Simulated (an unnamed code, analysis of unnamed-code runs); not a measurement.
# Can an added hole hop between O atoms in BaTiO3 (Amm2)?, part 3 of 3

Aim: the energy barrier that a trapped hole meets when it moves from one O atom to another one nearby in BaTiO3 (Amm2). The model is a cell of 60 host atoms.

unnamed code; plane-wave PAW DFT, PBEsol+U; relaxation of all atoms of a supercell at fixed charge in a uniform background; PAW set soft_1.

So far. Step 3 (The hole on the first site): The largest changes of the moments are 0.80 μB on O28, 0.04 μB on O50 and 0.03 μB on O60. The largest part sits on the chosen site. Step 4 (The hole on the second site): The largest changes of the moments are 0.80 μB on O29, 0.04 μB on O50 and 0.03 μB on O45. The largest part sits on the chosen site.

## Step 5: Points on the line between the two structures

Level of this step: plane-wave PAW DFT, PBEsol+U; single point of a supercell at fixed charge in a uniform background; PAW set soft_1 (unnamed code).

All atoms move on the straight line between the two relaxed structures, 3.29 amu^1/2 Å long in mass-weighted terms. Each point starts from the state of the point before, once from either end, so that both localised states can be followed; the midpoint is also started with the carrier shared.

File A.x0500/input.yaml:

```yaml
crystal:
  lattice:
    - [11.85024361, 0.0, 0.0]
    - [0.0, 5.65789993, 5.67831902]
    - [0.0, -5.65789993, 5.67831902]
  atoms:
    - { symbol: Ba, position: [0.00354, 0.004608, 0.00372] }
    - { symbol: Ti, position: [0.173595, 0.260177, 0.260126] }
[... 24 atom lines left out ...]
    - { symbol: Ti, position: [0.505368, 0.248484, 0.748182] }
    - { symbol: O, position: [0.496352, 0.492411, 0.741019], spin: 1.0 }
    - { symbol: O, position: [0.496351, 0.24132, 0.992109] }
    - { symbol: O, position: [0.332853, 0.24976, 0.749456] }
    - { symbol: Ba, position: [0.335219, 0.506808, 0.006503] }
[... 18 atom lines left out ...]
    - { symbol: O, position: [0.658788, 0.249531, 0.74923] }
[... 9 atom lines left out ...]
    - { symbol: O, position: [0.66082, 0.742746, 0.743473] }
total_charge: 1
basis:
  ecutwfc: 420
  xc_grid: 2
hamiltonian:
  xc: pbesol
  hubbard:
    sites: [{ species: O, l: p, u_eff: 6.0 }]
    projectors: ortho-atomic
  pseudopotentials: { kind: paw, paw: { folder: soft_1 }, xc_functional: pbe }
kpoints:
  mp_grid: { grid: [1, 1, 1] }
magnetization:
  spin_polarized: true
  initial_magnetization: 1
  spin_locking: { lock_magnetization: hard }
scf:
  occupations: { method: fermi_dirac, width: 0.01 }
  max_iter: 120
  lower_state_search: "off"
output:
  forces: true
  eigenvalues: true
  eigenstates: { localisation: true }
  write_density: true
  write_potential: true
  volumetric_format: npy
checkpoint:
  read: "../A.x0375.run"
  write: "../A.x0500.run"
  compress: false
  write_wavefunctions: true
  write_every: 100000
```

Command:

```console
> dft run input.yaml --threads 8 --pin off --max-ram 18841MiB --backend cpu --events-out ev --progress --plain --runs-dir out
```

Numbers of over 12 decimals in the logs are rounded to 6 here.

The program printed:

```text
[...]
Warning: checkpoint.read: the run can stay near the saved state's solution: 60 site(s) moved relative to the saved geometry (max |Δs| = 3.494e-3 fractional); [...]
[...]
Crystal: 60 atoms, lattice volume = 761.434 Å³
Basis set: ecut = 420 eV, 14847 PW (Γ), exchange–correlation on 160×108×108 points (8 copies of the dense FFT grid, shifted against one another)
Bands: 300, of which v1, the nominal top of the filled ones, is band 240 counted from 1 (239 counted from 0)
Symmetry: 1 space group operations
[...]
k-points: 1
[...]
Starting moments: Σ|m| = 1 μB on 1 of 60 sites; this step starts from the density that it was given
[...]
iter 1 solved again at ethr=3.04e-6 eV; its pass at ethr=3.10e-3 eV (dr2=1.46e-2 eV) is discarded
[...]
SCF iter  26: F=-120258.185183 eV  HF=-120258.185183 eV  |F-HF|=6.04e-9  |Δ(HF+E_count)|=   4.19e-8  Δρ=9.80e-7 (↑6.84e-7 ↓9.80e-7)  dr2=1.18e-8  dr2_m=1.67e-9  M=1.000 μB ∫|m|=1.244 μB  ethr=3.86e-12  ⟨swp⟩=5.0  Hψ=3593  notcnv=0
SCF 1 converged in 26 iterations: F = -120258.185183 eV  dr2 = 1.18e-8
[...]
SCF converged after 26 iterations
[...]
Magnetization: 1.0000 μB (240.0000 up, 239.0000 down)
Absolute magnetization: 1.2441 μB (∫|ρ↑−ρ↓|, with the PAW one-centre terms)
[...]
Per-site moments (μB) at R_I (Å): [(5.0373082562025786e-5, 1.103517), (-0.000259116, 0.764135), (0.00220254, 0.764135), [... 57 left out ...]
Free energy (F): -120258.185183 eV
[...]
Internal energy: -120258.185183 eV  (E = F + TS)
E sigma→0 (E₀):  -120258.185183 eV
Fermi energy:    9.512384 (↑ 10.160996, ↓ 9.511110) eV
[...]
--- Forces (eV/Å), atoms counted from 1 ---
  atom   1  Ba     0.00759981    -0.00864729     0.02633637
  atom   2  Ti     0.26724551    -0.01945370    -0.08787770
  [... 20 atoms left out ...]
  atom  23  O     -0.01435349     0.01861636     0.23017709
  [... 3 atoms left out ...]
  atom  27  Ti    -0.01106154    -3.49304237    -0.15366933
  atom  28  O      0.05384653     0.72463775     0.50366675
  atom  29  O     -0.08189882     0.95728963    -0.79249379
  atom  30  O     -0.03991660     0.50311367    -0.00729899
  atom  31  Ba     0.03577851    -0.51848774     0.01646333
  [... 6 atoms left out ...]
  atom  38  O      0.09096065     0.11842672    -0.09469850
  atom  39  O      0.01046676     0.04349120    -0.26784472
  [... 10 atoms left out ...]
  atom  50  O      0.08457488     0.60260026    -0.03543778
  atom  51  Ba    -0.06785808    -0.45106500     0.01767322
  [... 9 atoms left out ...]
  max |Σ_I F_I| component: 6.45e-5 eV/Å
--- Band table (eV) ---
[...]
Occupation matrices written to <dir>
```

Elapsed: 27 s, on 8 threads of Arm Neoverse V2, shared host; peak memory 1.6 GiB; 3.3 min of CPU time.

The column dr2 measures how far the density is from self-consistency, as an energy; F and HF (Harris–Foulkes) agree once it is small.

States next to the filling edge at the first k-point, on the run's own zero (eigenstates.tsv). The participation number counts the atoms that a state is spread over, of 60; bands count from 0.

```
spin  band  energy (eV)  occupation  participation  largest share on  share
down   233        8.431        1.00           22.7               O10   0.09
down   234        8.458        1.00            9.5               O33   0.15
down   235        8.521        1.00           17.0                O3   0.08
down   236        8.529        1.00           16.1               O49   0.08
down   237        8.594        1.00            5.6               O29   0.37
down   238        8.671        1.00            4.7               O29   0.42
down   239       10.351        0.00            2.6               O28   0.60
down   240       11.668        0.00            5.8              Ti27   0.35
down   241       11.737        0.00           11.4              Ti37   0.16
down   242       11.804        0.00           17.6              Ti27   0.13
down   243       11.902        0.00           18.3              Ti17   0.09
  up   234        8.429        1.00           22.3               O10   0.09
  up   235        8.455        1.00            9.4               O23   0.15
  up   236        8.517        1.00           17.8                O3   0.07
  up   237        8.526        1.00           16.7               O49   0.08
  up   238        8.572        1.00            5.9               O29   0.36
  up   239        8.659        1.00            4.8               O29   0.42
  up   240       11.664        0.00            7.7              Ti27   0.31
  up   241       11.700        0.00            8.7              Ti27   0.27
  up   242       11.809        0.00           17.9              Ti27   0.13
  up   243       11.904        0.00           18.3              Ti17   0.09
  up   244       11.935        0.00           13.3              Ti52   0.14
```

Under PBEsol+U (6 eV) at the zone centre alone, the highest filled state is spin down, spread over 5 of 60 atoms, and the lowest empty one, 1.68 eV above it, is spin down, spread over 3 of 60 atoms.

The largest moments in the atoms' spheres: O28 0.74, O50 0.06, O30 0.04, Ti27 -0.03, O60 0.03, O40 0.02 μB.

Spin density in the bc plane at fractional x = 0.500, through the centre, with atoms of Ti and O within 0.45 Å of it.

Values in units of 1e-1 e/Å³, 12 rows by 16 columns, each cell a mean:
```
 0.0  0.0  0.0  0.0  0.0  0.0  0.0  0.0  0.0  0.0  0.0  0.0  0.0  0.0  0.0  0.0
 0.0  0.0  0.0  0.0  0.0  0.0  0.0 -0.1 -0.1  0.0  0.0  0.0  0.0  0.0  0.0  0.0
 0.0  0.0  0.0 -0.2 -0.2 -0.1 -0.1  1.7  2.3 -0.1 -0.1  0.0 -0.1 -0.1  0.0  0.0
 0.0  0.0  0.0 -0.1 -0.1 -0.1 -0.1  1.8  2.5  0.0 -0.1  0.0  0.0  0.0  0.0  0.0
 0.0  0.0  0.0  0.0  0.0  0.0  0.0  0.0  0.0  0.0  0.0  0.0  0.0  0.0  0.0  0.0
 0.0  0.0  0.0  0.0  0.0  0.0  0.0  0.0  0.0  0.0  0.0  0.0  0.0  0.0  0.0  0.0
 0.0  0.0  0.0  0.0  0.0  0.0  0.0  0.0  0.0  0.0  0.0  0.0  0.0  0.0  0.0  0.0
 0.0  0.0  0.0  0.0  0.0  0.0  0.0  0.0  0.0  0.0  0.0  0.0  0.0  0.0  0.0  0.0
 0.0  0.0  0.0  0.0  0.0  0.0  0.0  0.0  0.0  0.0  0.0  0.0  0.0  0.0  0.0  0.0
 0.0  0.0  0.0  0.0  0.0  0.0  0.0  0.0  0.0  0.0  0.0  0.0  0.0  0.0  0.0  0.0
 0.0  0.0  0.0  0.0  0.0  0.0  0.0  0.0  0.0  0.0  0.0  0.0  0.0  0.0  0.0  0.0
 0.0  0.0  0.0  0.0  0.0  0.0  0.0  0.0  0.0  0.0  0.0  0.0  0.0  0.0  0.0  0.0
```
Columns run along b (8.0 Å), rows up along c (8.0 Å). Atoms in or near the plane, at fractional coordinates: Ti at (0.26, 0.26), O at (0.49, 0.24), O at (0.24, 0.49), Ti at (0.25, 0.75), O at (0.49, 0.74), O at (0.24, 0.99), Ti at (0.76, 0.26), O at (0.99, 0.24), O at (0.74, 0.49), Ti at (0.76, 0.76), O at (0.99, 0.74), O at (0.74, 0.99).

Valence density in the bc plane at fractional x = 0.500, through the centre, with atoms of Ti and O within 0.45 Å of it. It is the smooth field of the valence electrons, not physical close to the nuclei.

Ten even steps from '_' (0 e/Å³) to '@' (11 e/Å³), each cell a mean:
```
________--**==________________--**==..______
________..::..________________..::..________
____________________________________________
..______..::::______....______..----..____..
==..____==##**..__..====..____--%%%%--__..--
**::__..++@@%%::__::****--____--%%%%==..::++
--..____::++==..__..--==..____..----..__..--
____________________________________________
____________________________________________
________..::::________________..::..________
________--**==..______________--**==..______
________--++--________________--**--..______
________..::..________________..::..________
____________________________________________
..______..----..____....______..----..______
==..____--@@@@--__..====..____--%%%%--__..==
**::____--%%%%--__::****::____--%%%%--__::**
--..____..----..__..----..____..----..__..--
____________________________________________
____________________________________________
________..::..________________..::..________
________--**==..______________--**==..______
```
Columns run along b (8.0 Å), rows up along c (8.0 Å). Atoms in or near the plane, at fractional coordinates: Ti at (0.26, 0.26), O at (0.49, 0.24), O at (0.24, 0.49), Ti at (0.25, 0.75), O at (0.49, 0.74), O at (0.24, 0.99), Ti at (0.76, 0.26), O at (0.99, 0.24), O at (0.74, 0.49), Ti at (0.76, 0.76), O at (0.99, 0.74), O at (0.74, 0.99).

Electrostatic potential energy in the bc plane at fractional x = 0.500, through the centre, with atoms of Ti and O within 0.45 Å of it. With pseudopotentials it is smooth inside the atoms' cores, unlike the true potential.

Ten even steps from '_' (-34 eV) to '@' (15 eV), each cell a mean:
```
@@@@@@%%--__::##@@@@@@@@@@@@%%::__::##@@@@@@
@@@@@@@@##==**@@@@@@@@@@@@@@@@**--++%%@@@@@@
@@@@@@@@##**##%%@@@@@@@@@@@@@@##++++##%%@@@@
##%%@@##--::::++%%%%####%%@@##--....--##%%##
..++%%==..____::##++::..++%%**..____..++**::
__--##==______..**==____--%%**..____..++==__
::++%%++..____--##**::::++%%##--....--##**::
%%@@@@%%++====##%%@@%%%%@@@@%%##++++##%%@@%%
@@@@@@@@%%##%%@@@@@@@@@@@@@@@@@@%%%%@@@@@@@@
@@@@@@@@++--==@@@@@@@@@@@@@@@@++--++@@@@@@@@
@@@@@@%%::__..##@@@@@@@@@@@@%%::__::##@@@@@@
@@@@@@%%--__::##@@@@@@@@@@@@%%::__::##@@@@@@
@@@@@@@@**==++%%@@@@@@@@@@@@@@**==++%%@@@@@@
@@@@@@%%##++++##%%@@@@@@@@@@@@##++++##%%@@@@
##@@@@##--....--##%%####@@@@##--....--##@@##
..++%%++..____..**++::::++%%**..____..++++::
__--%%++..____..**--____==%%**..____..++==__
::**@@##--....==##**::::**@@##--....--##**::
%%@@@@@@##****##@@@@%%%%@@@@@@##++++##%%@@%%
@@@@@@@@@@%%%%@@@@@@@@@@@@@@@@@@%%%%@@@@@@@@
@@@@@@@@**--++@@@@@@@@@@@@@@@@**==++@@@@@@@@
@@@@@@%%::__..##@@@@@@@@@@@@%%::__::##@@@@@@
```
Columns run along b (8.0 Å; values clipped at the 3rd and 97th percentile), rows up along c (8.0 Å). Atoms in or near the plane, at fractional coordinates: Ti at (0.26, 0.26), O at (0.49, 0.24), O at (0.24, 0.49), Ti at (0.25, 0.75), O at (0.49, 0.74), O at (0.24, 0.99), Ti at (0.76, 0.26), O at (0.99, 0.24), O at (0.74, 0.49), Ti at (0.76, 0.76), O at (0.99, 0.74), O at (0.74, 0.99).

Free energies from the first end:

```csv
started from,fraction,energy (eV),moment change on O28 (μB),on O29 (μB)
first site,0,0.000,0.80,0.00
first site,0.125,0.030,0.79,0.00
first site,0.25,0.116,0.78,0.00
first site,0.375,0.253,0.76,0.00
first site,0.5,0.436,0.74,0.00
first site,0.625,0.253,0.00,0.76
second site,0.875,0.030,0.00,0.79
second site,0.75,0.116,0.00,0.78
second site,0.625,0.253,0.00,0.76
second site,0.5,0.436,0.00,0.74
second site,0.375,0.253,0.76,0.00
shared,0.5,0.488,0.47,0.47
second site,1,0.000,0.00,0.80
```

## Step 6: Outcome

| Item | Value |
| --- | --- |
| barrier forward | 0.44 eV |
| barrier backward | 0.44 eV |
| distance of the two sites without the carrier | 2.83 Å |
| carrier at the midpoint | on one site |

**Reading.** On this line the hole must cross 0.44 eV to hop 2.83 Å; both ends have the same energy within 0.005 eV. At the midpoint the lowest state found keeps the carrier on one site, so the two localised curves cross in a cusp. This suggests weak coupling and a hop slower than the barrier alone implies, though U itself penalises the shared state. With an assumed attempt frequency of 1e13 per second the rate at 300 K would be 5e+05 per second for this barrier, if every crossing succeeded. A straight line need not be the lowest path, so the true barrier at this U can be lower, or higher if the ends can still break their symmetry. The neutral cell lost symmetry, so the energies belong to that distorted host. A shorter hop, 2.79 Å to O50, was not computed. No run compares the localised hole with one spread in the band, so its binding is unknown and the barrier may exceed it. The program's search for lower electronic states was switched off in all runs, so that each state is followed; none is shown to be the lowest at its structure. No image-charge correction is applied; it nearly cancels along the line while the charge stays localised. What this leaves open: sampling at the zone centre alone can move energies of charged and open-shell states by tenths of an eV or more in cells of this size; the images are only 8.0 Å apart; gap and trapping depend on the U chosen (O p 6.0 eV); spin–orbit coupling, which can matter with heavy atoms, is left out.

[Logs are printed without paths, hosts, clocks, repeated set-up lines and the standing remarks that a program may print on its own settings, such as how far it seeks lower states.]

[Hosts, paths, dates, database ids (printed as entryN), source tags and the programs' standing remarks are cut or masked in the printed files.]
